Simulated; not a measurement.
Steps from a short run of molecular dynamics on a 2×2×1 supercell (16 atoms) of ZnSnN2 (ordering on wurtzite), relaxed with r2SCAN; forces from PBE in a PAW code, 3×3×2 mesh, Fermi-Dirac smearing of 0.190 eV, constant energy and volume (NVE), started at 2200 K. Spin polarisation is off, nuclei are classical, and the run is far too short for thermal averages. The structure comes from a prototype and may be hypothetical.

Cell vectors in Å:
```
 6.7769  0.0000  0.0000
-3.3885  5.8690  0.0000
 0.0000  0.0000  5.4646
```

Q: At 44 fs positions (Å), velocities (Å/fs) and forces (eV/Å) are
```
Zn -0.1139  1.8247  0.1649    0.0006  0.0006  0.0018    0.6441  0.6087 -2.7955
Sn  1.7046  1.0580  2.7712   -0.0020  0.0006  0.0008   -0.6393 -2.5157  1.6253
N   0.1465  1.9923  1.9703    0.0039 -0.0005  0.0086   -2.2080  1.0713  1.9981
N   1.6487  1.0415  4.8191   -0.0003 -0.0107  0.0006   -1.0878 -0.2134 -0.1754
Zn -1.6590  4.8448 -0.0122   -0.0012  0.0006 -0.0003   -0.1386  0.5174 -1.5003
Sn -0.0915  4.0094  2.8018    0.0011  0.0035 -0.0004    0.6386 -0.1029  0.1760
N  -1.8330  4.9147  1.8696   -0.0003 -0.0014 -0.0043    0.8228  0.2459  1.8238
N   0.0545  4.1985  4.8336    0.0019 -0.0101 -0.0047    0.3692 -1.1720 -0.4056
Zn  3.3112  1.7598 -0.0583   -0.0042 -0.0020 -0.0005   -1.0342  1.6864  0.3195
Sn  5.0817  1.0845  2.9256    0.0016 -0.0024  0.0014    2.0628 -2.2088  0.1660
N   3.4240  1.8388  2.0505   -0.0001  0.0040  0.0029    0.0178 -0.5146 -1.5717
N   4.9540  1.0448  5.0436    0.0003 -0.0006 -0.0074    2.1322  0.1864 -1.6866
Zn  1.9102  5.0403 -0.3782    0.0058 -0.0014 -0.0037   -0.2378 -1.8314  1.1646
Sn  3.4273  3.7153  2.6955   -0.0011 -0.0011 -0.0024   -0.9146  3.7575  0.5822
N   1.7057  4.8438  2.1625   -0.0064  0.0149  0.0219    0.2881  1.0660 -0.5884
N   3.5395  3.9262  4.6925    0.0008  0.0094  0.0000   -0.7152 -0.5809  0.8682
```
Where are the atoms one step (2 fs) later, and what forces do they feel?

A:
```
Zn -0.1124  1.8262  0.1677    0.6411  0.6516 -2.5831
Sn  1.7005  1.0587  2.7731   -0.3588 -2.6609  1.6794
N   0.1512  1.9927  1.9903   -2.4421  1.1688  1.5269
N   1.6467  1.0198  4.8201   -1.0416 -0.1013 -0.1519
Zn -1.6615  4.8463 -0.0133    0.0749  0.4553 -1.5743
Sn -0.0891  4.0164  2.8010    0.4333 -0.1928  0.1390
N  -1.8325  4.9123  1.8635    0.7884  0.2544  1.9353
N   0.0588  4.1767  4.8236    0.2861 -1.0910 -0.1022
Zn  3.3025  1.7562 -0.0593   -0.8164  1.5958  0.3126
Sn  5.0851  1.0793  2.9285    1.9414 -1.9448  0.0703
N   3.4237  1.8462  2.0541    0.0179 -0.7346 -1.6035
N   4.9574  1.0439  5.0265    1.9329  0.2511 -1.4164
Zn  1.9217  5.0370 -0.3852   -0.4045 -1.7210  1.1165
Sn  3.4249  3.7137  2.6908   -0.9020  4.0289  0.7443
N   1.6934  4.8751  2.2055    0.5653  0.8272 -0.7972
N   3.5402  3.9442  4.6936   -0.7159 -0.7866  0.7044
```
The temperature goes from 725.3 to 756.0 K.

Q: At 48 fs positions (Å), velocities (Å/fs) and forces (eV/Å) are
```
Zn -0.1106  1.8280  0.1689    0.0010  0.0010  0.0003    0.6588  0.7139 -2.3218
Sn  1.6962  1.0586  2.7755   -0.0021 -0.0003  0.0014   -0.1267 -2.7260  1.6809
N   0.1492  1.9964  2.0145   -0.0028  0.0027  0.0128   -2.5751  1.1942  1.0274
N   1.6417  0.9979  4.8207   -0.0031 -0.0110  0.0002   -0.9438  0.0206 -0.1119
Zn -1.6640  4.8480 -0.0153   -0.0012  0.0009 -0.0012    0.2757  0.3789 -1.5784
Sn -0.0867  4.0234  2.8003    0.0013  0.0035 -0.0004    0.2702 -0.2588  0.0952
N  -1.8298  4.9105  1.8628    0.0019 -0.0007  0.0010    0.7392  0.2611  1.9354
N   0.0639  4.1519  4.8133    0.0027 -0.0131 -0.0050    0.1987 -1.0008  0.2205
Zn  3.2934  1.7536 -0.0601   -0.0047 -0.0011 -0.0004   -0.5535  1.4661  0.2736
Sn  5.0892  1.0734  2.9313    0.0022 -0.0030  0.0014    1.7892 -1.5833 -0.0644
N   3.4235  1.8515  2.0533   -0.0001  0.0021 -0.0015    0.0088 -0.8869 -1.5743
N   4.9662  1.0438  5.0054    0.0055  0.0001 -0.0113    1.6156  0.3237 -1.0681
Zn  1.9329  5.0327 -0.3915    0.0055 -0.0024 -0.0030   -0.5962 -1.5839  1.0743
Sn  3.4222  3.7134  2.6864   -0.0014  0.0002 -0.0021   -0.8901  4.2074  0.8990
N   1.6826  4.9086  2.2462   -0.0048  0.0171  0.0197    0.8072  0.4793 -1.0084
N   3.5389  3.9600  4.6967   -0.0011  0.0072  0.0019   -0.6779 -1.0056  0.5209
```
Where are the atoms one step (2 fs) later, and what forces do they feel?

A:
```
Zn -0.1085  1.8303  0.1688    0.6837  0.7897 -2.0470
Sn  1.6919  1.0576  2.7785    0.0214 -2.6914  1.6167
N   0.1401  2.0033  2.0416   -2.5594  1.1310  0.5505
N   1.6342  0.9760  4.8210   -0.8043  0.1508 -0.0597
Zn -1.6663  4.8499 -0.0182    0.4533  0.2864 -1.5109
Sn -0.0841  4.0302  2.7996    0.1631 -0.2962  0.0553
N  -1.8251  4.9094  1.8675    0.6741  0.2693  1.8235
N   0.0695  4.1244  4.8036    0.1164 -0.9015  0.5397
Zn  3.2838  1.7518 -0.0608   -0.2756  1.3161  0.2083
Sn  5.0939  1.0671  2.9342    1.6131 -1.1035 -0.2395
N   3.4233  1.8544  2.0481   -0.0134 -0.9503 -1.4834
N   4.9794  1.0445  4.9815    1.2239  0.3849 -0.6336
Zn  1.9438  5.0275 -0.3972   -0.8141 -1.4172  1.0405
Sn  3.4192  3.7145  2.6823   -0.8754  4.2673  1.0302
N   1.6741  4.9435  2.2842    0.9886 -0.0039 -1.2279
N   3.5357  3.9731  4.7011   -0.5956 -1.2314  0.3371
```
The temperature goes from 805.6 to 863.7 K.

Q: At 52 fs positions (Å), velocities (Å/fs) and forces (eV/Å) are
```
Zn -0.1059  1.8330  0.1675    0.0014  0.0015 -0.0009    0.7050  0.8742 -1.7814
Sn  1.6876  1.0557  2.7820   -0.0022 -0.0011  0.0019    0.0669 -2.5479  1.4862
N   0.1239  2.0134  2.0702   -0.0097  0.0057  0.0144   -2.3669  0.9721  0.1223
N   1.6245  0.9545  4.8211   -0.0053 -0.0105  0.0001   -0.6350  0.2858 -0.0009
Zn -1.6684  4.8520 -0.0221   -0.0009  0.0011 -0.0021    0.6013  0.1761 -1.3814
Sn -0.0815  4.0370  2.7989    0.0013  0.0034 -0.0003    0.1187 -0.3036  0.0359
N  -1.8184  4.9091  1.8772    0.0037  0.0000  0.0059    0.5895  0.2815  1.6122
N   0.0754  4.0944  4.7954    0.0030 -0.0156 -0.0035    0.0458 -0.7915  0.8299
Zn  3.2742  1.7508 -0.0613   -0.0048 -0.0003 -0.0002   -0.0096  1.1633  0.1232
Sn  5.0991  1.0604  2.9369    0.0027 -0.0034  0.0013    1.4160 -0.4923 -0.4533
N   3.4231  1.8547  2.0389   -0.0001 -0.0005 -0.0055   -0.0506 -0.9179 -1.3315
N   4.9960  1.0463  4.9557    0.0089  0.0012 -0.0129    0.8007  0.4168 -0.1121
Zn  1.9542  5.0214 -0.4023    0.0050 -0.0032 -0.0024   -1.0552 -1.2203  1.0169
Sn  3.4159  3.7169  2.6784   -0.0017  0.0016 -0.0018   -0.8543  4.1973  1.1255
N   1.6682  4.9784  2.3188   -0.0022  0.0170  0.0163    1.0949 -0.6389 -1.4603
N   3.5309  3.9828  4.7066   -0.0027  0.0038  0.0028   -0.4671 -1.4547  0.1688
```
Where are the atoms one step (2 fs) later, and what forces do they feel?

A:
```
Zn -0.1029  1.8363  0.1651    0.7168  0.9635 -1.5361
Sn  1.6833  1.0530  2.7860    0.0152 -2.3019  1.3020
N   0.1013  2.0262  2.0991   -1.9996  0.7271 -0.2540
N   1.6130  0.9338  4.8212   -0.4488  0.4210  0.0582
Zn -1.6701  4.8542 -0.0267    0.7168  0.0470 -1.2070
Sn -0.0788  4.0437  2.7982    0.1351 -0.2852  0.0564
N  -1.8102  4.9095  1.8913    0.4808  0.2984  1.3239
N   0.0815  4.0621  4.7895   -0.0100 -0.6673  1.0653
Zn  3.2645  1.7505 -0.0618    0.2254  1.0214  0.0249
Sn  5.1047  1.0535  2.9395    1.1964  0.2417 -0.6994
N   3.4228  1.8524  2.0260   -0.1017 -0.7991 -1.1215
N   5.0149  1.0492  4.9297    0.3815  0.4074  0.4839
Zn  1.9639  5.0146 -0.4067   -1.3118 -0.9973  1.0042
Sn  3.4123  3.7207  2.6750   -0.8242  4.0029  1.1781
N   1.6654  5.0115  2.3494    1.1252 -1.4154 -1.7054
N   3.5249  3.9885  4.7124   -0.2972 -1.6644  0.0265
```
The temperature goes from 917.2 to 953.2 K.

Q: At 60 fs positions (Å), velocities (Å/fs) and forces (eV/Å) are
```
Zn -0.0913  1.8497  0.1530    0.0022  0.0027 -0.0025    0.6949  1.2133 -0.9349
Sn  1.6703  1.0408  2.8002   -0.0022 -0.0024  0.0026   -0.4116 -1.1958  0.6502
N   0.0061  2.0730  2.1780   -0.0175  0.0079  0.0112   -0.2423 -0.2137 -1.1822
N   1.5732  0.8801  4.8230   -0.0068 -0.0075  0.0006    0.0958  0.7728  0.1878
Zn -1.6725  4.8607 -0.0444    0.0000  0.0009 -0.0033    0.8798 -0.4365 -0.6076
Sn -0.0705  4.0632  2.7965    0.0015  0.0032 -0.0002    0.4202 -0.2149  0.4835
N  -1.7792  4.9161  1.9517    0.0055  0.0018  0.0113   -0.0062  0.3599  0.2685
N   0.0991  3.9562  4.7908    0.0028 -0.0183  0.0028   -0.0997 -0.1568  1.2649
Zn  3.2367  1.7530 -0.0634   -0.0044  0.0008 -0.0003    0.6812  0.7291 -0.3051
Sn  5.1237  1.0344  2.9457    0.0033 -0.0027  0.0007    0.3389  2.4690 -1.4512
N   3.4193  1.8346  1.9717   -0.0010 -0.0038 -0.0101   -0.2766 -0.1790 -0.2075
N   5.0734  1.0641  4.8666    0.0090  0.0029 -0.0069   -0.6578  0.1020  2.2560
Zn  1.9879  4.9913 -0.4165    0.0032 -0.0041 -0.0012   -2.0060 -0.3000  1.0282
Sn  3.4001  3.7396  2.6670   -0.0022  0.0039 -0.0011   -0.6404  2.8942  1.1030
N   1.6751  5.0780  2.4103    0.0037  0.0046  0.0056    0.9255 -3.7613 -2.3495
N   3.5040  3.9761  4.7294   -0.0032 -0.0062  0.0025    0.3043 -2.0823 -0.2038
```
Where are the atoms one step (2 fs) later, and what forces do they feel?

A:
```
Zn -0.0866  1.8555  0.1477    0.6803  1.2702 -0.7686
Sn  1.6657  1.0358  2.8055   -0.5327 -0.7980  0.4607
N  -0.0293  2.0886  2.1989    0.3901 -0.4706 -1.4443
N   1.5598  0.8661  4.8245    0.2449  0.8520  0.2080
Zn -1.6722  4.8624 -0.0512    0.8835 -0.6139 -0.4310
Sn -0.0675  4.0696  2.7961    0.5358 -0.2502  0.7385
N  -1.7682  4.9201  1.9746   -0.2075  0.3684 -0.0696
N   0.1045  3.9193  4.7983   -0.1129  0.0773  1.1481
Zn  3.2281  1.7547 -0.0641    0.7580  0.6792 -0.4181
Sn  5.1303  1.0294  2.9469   -0.0305  2.8042 -1.6085
N   3.4169  1.8268  1.9513   -0.3152  0.0241  0.1592
N   5.0905  1.0701  4.8560   -0.9128 -0.0852  2.5906
Zn  1.9937  4.9829 -0.4186   -2.1401 -0.1174  1.0519
Sn  3.3956  3.7479  2.6650   -0.5278  2.4290  1.0288
N   1.6837  5.0820  2.4183    0.8294 -4.0634 -2.4279
N   3.4979  3.9609  4.7341    0.4574 -2.1056 -0.2179
```
The temperature goes from 917.6 to 891.3 K.

Q: At 64 fs the positions in Å are
```
Zn  -0.082   1.862   0.142
Sn   1.661   1.031   2.811
N   -0.064   2.103   2.216
N    1.547   0.854   4.827
Zn  -1.671   4.864  -0.058
Sn  -0.064   4.076   2.796
N   -1.758   4.925   1.997
N    0.110   3.883   4.809
Zn   3.220   1.757  -0.065
Sn   5.137   1.025   2.948
N    3.414   1.819   1.931
N    5.105   1.076   4.853
Zn   1.998   4.975  -0.420
Sn   3.391   3.757   2.663
N    1.695   5.075   2.420
N    3.493   3.940   4.738
```
What are the forces, and how far does the free energy (smearing included) lie above that of step 0, with the atoms on their sites?

A: 160.5 meV an atom; forces in eV/Å:
```
Zn   0.667   1.299  -0.612
Sn  -0.611  -0.416   0.299
N    0.975  -0.653  -1.673
N    0.370   0.902   0.218
Zn   0.867  -0.788  -0.279
Sn   0.634  -0.340   1.019
N   -0.409   0.359  -0.375
N   -0.122   0.350   0.955
Zn   0.808   0.648  -0.527
Sn  -0.432   2.773  -1.663
N   -0.334   0.194   0.535
N   -1.125  -0.307   2.681
Zn  -2.196   0.013   1.080
Sn  -0.372   1.938   0.949
N    0.728  -3.923  -2.398
N    0.551  -2.050  -0.208
```

Q: At 68 fs the positions in Å are
```
Zn  -0.070   1.878   0.129
Sn   1.651   1.020   2.822
N   -0.123   2.126   2.235
N    1.525   0.839   4.833
Zn  -1.668   4.865  -0.073
Sn  -0.057   4.088   2.797
N   -1.741   4.938   2.039
N    0.119   3.813   4.837
Zn   3.205   1.762  -0.068
Sn   5.150   1.020   2.947
N    3.404   1.806   1.897
N    5.124   1.084   4.867
Zn   2.004   4.958  -0.421
Sn   3.381   3.777   2.661
N    1.722   5.030   2.403
N    3.488   3.881   4.745
```
What are the forces, and how far does the free energy (smearing included) lie above that of step 0, with the atoms on their sites?

A: 155.1 meV an atom; forces in eV/Å:
```
Zn   0.630   1.226  -0.320
Sn  -0.639   0.280   0.056
N    1.906  -0.783  -1.982
N    0.545   0.898   0.214
Zn   0.785  -1.092  -0.048
Sn   0.736  -0.673   1.546
N   -0.740   0.259  -0.860
N   -0.127   1.015   0.414
Zn   0.857   0.611  -0.706
Sn  -1.238   1.823  -1.410
N   -0.311   0.418   1.238
N   -1.414  -0.809   2.123
Zn  -2.067   0.096   1.145
Sn   0.131   0.864   0.826
N    0.409  -2.451  -2.087
N    0.536  -1.681  -0.148
```

Run time: the PBE dynamics run behind this (16 atoms in its input) took 5 min (wall time) on 4 threads of Arm Neoverse N1, with a peak memory of 0.89 GiB. Launch command: `dft run input.yaml --threads 4 --pin off --max-ram 3686MiB --backend cpu --events-out ev --progress --plain --runs-dir out`. The host was shared, and the program was a development build.
